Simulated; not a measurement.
**Structure optimisation: chromium, simple cubic**

The calculation used DFT, BLYP, plane waves (420 eV) with PAW, scalar-relativistic. (PAW data from PBE, frozen cores regenerated.)

k-point mesh 13×13×13, Fermi-Dirac smearing 0.05 eV, starting moments 1.50 μB. Cell and atoms relax.

Starting structure:

```
Cr
1.0
     2.34843    0.00000    0.00000
     0.00000    2.34843    0.00000
     0.00000    0.00000    2.34843
Cr
1
Direct
  0.00000 0.00000 0.00000
```

Question: The pressure at the start is 4.0 GPa. By how much does the volume change?

Answer: From 12.95 to 13.24 Å³ per atom, 2.3 %. The final cell has a = 2.366 Å.

Question: How much energy does the relaxation gain?

Answer: 3.6 meV per atom.

Path of the relaxation (the plane waves are chosen anew near the end, which can shift the energy a little):

| step | E − E(final) (meV/atom) | V (Å³/atom) | P (GPa) | max force (eV/Å) |
| --- | --- | --- | --- | --- |
| 0 | 3.62 | 12.952 | 4.04 | 0.000 |
| 1 | 0.54 | 13.141 | 1.35 | 0.000 |
| 2 | 0.17 | 13.238 | 0.04 | 0.000 |
| 3 | 0.00 | 13.238 | 0.08 | 0.000 |
| 4 | 0.00 | 13.244 | 0.00 | 0.000 |
| 5 | 0.00 | 13.244 | 0.00 | 0.000 |

Question: Which magnetic state does it end in?

Answer: non-magnetic.

Cost: the BLYP relaxation behind this took 5.5 s on 2 threads (processor not recorded). The program was a development build.
